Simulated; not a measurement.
# What DFT gives for NbP

```
Nb P
1.0
     0.00000    2.63163    2.63163
     2.63163    0.00000    2.63163
     2.63163    2.63163    0.00000
Nb P
1 1
Direct
  0.00000 0.00000 0.00000
  0.50000 0.50000 0.50000
```

Single point with r2SCAN, collinear spin. Cutoff 500 eV, PAW datasets, 8×8×8 Γ-centred k mesh, fermi-dirac filling (width 0.0953 eV).

The state carries no moments; the state need not be the lowest.

Task: What do density and ELF say about some of the short contacts?

Result: Nb–P at 2.63 Å: least valence density 0.38 e/Å³ and ELF 0.37 there. Both are smooth PAW fields, read partly inside the augmentation spheres.

Task: How is the charge shared?

Result: Bader charges in e: Nb +1.43, P -1.43. In the mean Nb gives up most and P takes most.

Task: Metal or insulator?

Result: It is a metal, with about 1.8 states/eV a cell as the mean within 0.25 eV of the Fermi level, mostly Nb d (85 %).

Task: Is the cell too large or too small?

Result: The pressure is -15.7 GPa (compression positive), so with the atoms held at these fractions the cell would first shrink.

Origin: a known structure type with other elements, at an estimated volume, so it need not be a known compound. Caveats: atoms or cell far from equilibrium.

The run behind this (2 atoms in its input) took 27 s on one thread (processor not recorded). The program was a development build.
